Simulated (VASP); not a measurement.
# Si3S (Fm-3m) in VASP: notebook, part 2 of 2

VASP 6.6.1.

## 3. Single point, r2SCAN

This run uses another cell than the first one, of 14.84 Å³/atom, 0.791 times its volume.

POSCAR reads:

```
Si3S
1.0
    0.0000000000      3.0964273323      3.0964273323
    3.0964273323      0.0000000000      3.0964273323
    3.0964273323      3.0964273323      0.0000000000
Si S
3 1
Direct
    0.5000000000      0.5000000000      0.5000000000
    0.2500000000      0.2500000000      0.2500000000
    0.7500000000      0.7500000000      0.7500000000
    0.0000000000      0.0000000000      0.0000000000
```

INCAR.step1 reads:

```
PREC     = Accurate       # precision mode
ENCUT    = 520            # plane-wave cutoff, eV
ISMEAR   = 0              # smearing method
SIGMA    = 0.1            # smearing width, eV
LREAL    = False          # projectors in reciprocal space
LASPH    = True           # aspherical terms in the spheres
NELM     = 100            # most SCF steps
NBANDS   = 17             # bands
GGA      = PE             # functional
ALGO     = Normal         # electronic algorithm
EDIFF    = 1E-4           # SCF threshold, eV
LWAVE    = True           # write WAVECAR
LCHARG   = False          # write CHGCAR
```

INCAR.step2 reads:

```
PREC     = Accurate       # precision mode
ENCUT    = 520            # plane-wave cutoff, eV
EDIFF    = 1E-7           # SCF threshold, eV
ISMEAR   = 0              # smearing method
SIGMA    = 0.1            # smearing width, eV
LREAL    = False          # projectors in reciprocal space
LASPH    = True           # aspherical terms in the spheres
NELM     = 100            # most SCF steps
ALGO     = Normal         # electronic algorithm
ISIF     = 2              # what is computed and relaxed
LWAVE    = False          # write WAVECAR
LCHARG   = True           # write CHGCAR
METAGGA  = R2SCAN         # meta-GGA
LMIXTAU  = True         
LELF     = True           # ELF
LVHAR    = True         
NBANDS   = 17             # bands
ISTART   = 1
```

KPOINTS reads:

```
Automatic mesh
0
Gamma
  6 6 6
```

Potentials or basis: VASP PAW PBE potentials, release 64 (Si, S).

On the command line:

```sh
$ cat potpaw_PBE.64/Si/POTCAR potpaw_PBE.64/S/POTCAR > POTCAR
$ cp INCAR.step1 INCAR
$ mpirun -np 1 vasp_std > vasp.out
$ cp INCAR.step2 INCAR
$ mpirun -np 1 vasp_std > vasp.out
```

Run time: 2.5 min. Hardware: 1 thread of AMD EPYC 7R43 (Zen 3), shared host; peak memory 0.16 GiB.

The run converged. Its results:

```
Free energy            : -31.1863 eV
Pressure               : 0.0 GPa
Band gap on the k mesh : none (metal or under the smearing width)
```

Levels at points of the mesh, in eV from the Fermi level:
```
           k point  band 5  band 6  band 7  band 8  band 9  band 10  band 11  band 12  band 13  band 14
(0.00, 0.00, 0.00)   -4.72   -3.44   -2.66   -2.66   -2.66    -0.95    -0.95    -0.95     0.32     3.05
(0.50, 0.00, 0.00)   -5.45   -4.30   -3.62   -3.62    0.12     1.87     2.33     2.33     3.95     3.95
(0.50, 0.50, 0.00)   -7.35   -6.92    0.63    0.63    0.85     3.00     3.29     3.29     5.83     5.96
```

Caveat: the PAW data sets were made with another functional, which shifts forces and pressure a little.

## 4. Relaxation of cell and atoms, r2SCAN

This run uses another cell than the first one, of 14.21 Å³/atom, 0.757 times its volume.

POSCAR reads:

```
Si3S
1.0
    0.0000000000      3.0516932979      3.0516932979
    3.0516932979      0.0000000000      3.0516932979
    3.0516932979      3.0516932979      0.0000000000
Si S
3 1
Direct
    0.5000000000      0.5000000000      0.5000000000
    0.2500000000      0.2500000000      0.2500000000
    0.7500000000      0.7500000000      0.7500000000
    0.0000000000      0.0000000000      0.0000000000
```

INCAR.step1 reads:

```
SYSTEM = Si3S
PREC     = Accurate       ! precision mode
ENCUT    = 600            ! plane-wave cutoff, eV
ISMEAR   = 0              ! smearing method
SIGMA    = 0.1            ! smearing width, eV
LREAL    = .False.        ! projectors in reciprocal space
LASPH    = .True.         ! aspherical terms in the spheres
NELM     = 100            ! most SCF steps
GGA      = PE             ! functional
ALGO     = Normal         ! electronic algorithm
EDIFF    = 1E-4           ! SCF threshold, eV
LWAVE    = .True.         ! write WAVECAR
LCHARG   = .False.        ! write CHGCAR
```

INCAR.step2 reads:

```
SYSTEM = Si3S
PREC     = Accurate       ! precision mode
ENCUT    = 600            ! plane-wave cutoff, eV
EDIFF    = 1E-7           ! SCF threshold, eV
ISMEAR   = 0              ! smearing method
SIGMA    = 0.1            ! smearing width, eV
LREAL    = .False.        ! projectors in reciprocal space
LASPH    = .True.         ! aspherical terms in the spheres
NELM     = 100            ! most SCF steps
ALGO     = Normal         ! electronic algorithm
ISIF     = 3              ! what is computed and relaxed
LWAVE    = .False.        ! write WAVECAR
LCHARG   = .False.        ! write CHGCAR
METAGGA  = R2SCAN         ! meta-GGA
LMIXTAU  = .True.       
IBRION   = 2              ! ionic algorithm
NSW      = 90             ! ionic steps
EDIFFG   = -0.04          ! ionic threshold
ISTART   = 1
```

KPOINTS reads:

```
regular mesh
0
Gamma
  6 6 6
  0 0 0
```

On the command line:

```sh
$ cat potpaw_PBE.64/Si/POTCAR potpaw_PBE.64/S/POTCAR > POTCAR
$ cp INCAR.step1 INCAR
$ mpirun -np 1 vasp_std > vasp.out
$ cp INCAR.step2 INCAR
$ mpirun -np 1 vasp_std > vasp.out
```

Run time: 3.3 min. Hardware: 1 thread of AMD EPYC 7R43 (Zen 3), shared host; peak memory 0.17 GiB.

It converged, with:

```
Free energy                            : -31.1860 eV
Relaxed volume                         : 14.92 Å³/atom
Relaxed cell                           : a = 4.386 Å, b = 4.386 Å, c = 4.386 Å, α = 60.00°, β = 60.00°, γ = 60.00°
Space group after relaxing (to 0.05 Å) : Fm-3m (No. 225)
Energy gained by relaxing              : 7.3 meV/atom
Ionic steps                            : 2
Pressure after relaxing                : -0.4 GPa
Band gap on the k mesh                 : none (metal or under the smearing width)
```

Step by step:
| step | energy change (eV) | largest force (eV/Å) | pressure (GPa) | volume (Å³) |
| --- | --- | --- | --- | --- |
| 1 | 0.0000 | 0.0000 | 3.80 | 56.84 |
| 2 | -0.0291 | 0.0000 | -0.35 | 59.66 |

Final structure:
```
Si S
1.0
     0.00000    3.10136    3.10136
     3.10136    0.00000    3.10136
     3.10136    3.10136    0.00000
Si S
3 1
Direct
  0.50000 0.50000 0.50000
  0.25000 0.25000 0.25000
  0.75000 0.75000 0.75000
  0.00000 0.00000 0.00000
```

Levels at points of the mesh, in eV from the Fermi level:
| k point | band 7 | band 8 | band 9 | band 10 | band 11 | band 12 |
| --- | --- | --- | --- | --- | --- | --- |
| (0.00, 0.00, 0.00) | -2.64 | -2.64 | -2.64 | -0.95 | -0.95 | -0.95 |
| (0.50, 0.00, 0.00) | -3.60 | -3.60 | 0.10 | 1.84 | 2.32 | 2.32 |
| (0.50, 0.50, 0.00) | 0.62 | 0.62 | 0.82 | 2.96 | 3.27 | 3.27 |

Caveat: the PAW data sets were made with another functional, which shifts forces and pressure a little.

## 5. Single point, r2SCAN

This run uses another cell than the first one, of 14.99 Å³/atom, 0.799 times its volume.

POSCAR reads:

```
Si3S
1.0
    0.0000000000      3.1067730273      3.1067730273
    3.1067730273      0.0000000000      3.1067730273
    3.1067730273      3.1067730273      0.0000000000
Si S
3 1
Direct
    0.5000000000      0.5000000000      0.5000000000
    0.2500000000      0.2500000000      0.2500000000
    0.7500000000      0.7500000000      0.7500000000
    0.0000000000      0.0000000000      0.0000000000
```

INCAR.step1 reads:

```
ALGO = Normal ; EDIFF = 1E-4
ENCUT = 520 ; GGA = PE
ISMEAR = 0 ; LASPH = True
LCHARG = False ; LREAL = False
LWAVE = True ; NBANDS = 17
NELM = 100 ; PREC = Accurate
SIGMA = 0.1
```

INCAR.step2 reads:

```
ALGO = Normal ; EDIFF = 1E-6
ENCUT = 520 ; ISIF = 2
ISMEAR = 0 ; ISTART = 1
LASPH = True ; LCHARG = False
LMIXTAU = True ; LREAL = False
LWAVE = False ; METAGGA = R2SCAN
NBANDS = 17 ; NELM = 100
PREC = Accurate ; SIGMA = 0.1
```

KPOINTS reads:

```
k-points
0
Gamma
  12 12 12
```

On the command line:

```sh
$ cat potpaw_PBE.64/Si/POTCAR potpaw_PBE.64/S/POTCAR > POTCAR
$ cp INCAR.step1 INCAR
$ mpirun -np 1 vasp_std > vasp.out
$ cp INCAR.step2 INCAR
$ mpirun -np 1 vasp_std > vasp.out
```

It took 4.4 min on 1 thread of AMD EPYC 9R14 (Zen 4), shared host; peak memory 0.21 GiB.

Results (log left out):

| Quantity | Value |
| --- | --- |
| Free energy | -31.1334 eV |
| Pressure | 0.0 GPa |
| Band gap on the k mesh | none (metal or under the smearing width) |

Levels at points of the mesh, in eV from the Fermi level:
```tsv
k point	band 5	band 6	band 7	band 8	band 9	band 10	band 11	band 12	band 13	band 14
(0.00, 0.00, 0.00)	-4.67	-3.49	-2.63	-2.63	-2.63	-0.98	-0.98	-0.98	0.17	3.07
(0.50, 0.00, 0.00)	-5.40	-4.36	-3.60	-3.60	0.08	1.80	2.31	2.31	3.93	3.93
(0.50, 0.50, 0.00)	-7.29	-6.92	0.60	0.60	0.80	2.91	3.26	3.26	5.69	5.89
```

Caveat: the PAW data sets were made with another functional, which shifts forces and pressure a little.

## 6. Summary

```csv
task,cell,k mesh,cutoff (eV),mesh quality,gap on the mesh (eV),pressure (GPa),relaxed volume (Å³/atom)
relaxation of cell and atoms,relaxed,4 × 4 × 4,600,coarse,none,0.0,14.21
single point,"Fm-3m, 14.84 Å³/atom",6 × 6 × 6,520,not flagged,none,0.0,-
relaxation of cell and atoms,relaxed,6 × 6 × 6,600,not flagged,none,-0.4,14.92
single point,"Fm-3m, 14.99 Å³/atom",12 × 12 × 12,520,not flagged,none,0.0,-
```

Alike in all rows: level r2SCAN; potentials or basis VASP PAW PBE potentials, release 64 (Si, S); no spin polarisation; smearing gaussian 0.1 eV.

Caveats: some runs use coarse meshes; the PAW data sets were made with another functional, which shifts forces and pressure a little; the volume moved by over 15 % at a fixed basis, so the end points are rough (some runs).

Absolute energies hang on the potentials; compare differences alone.
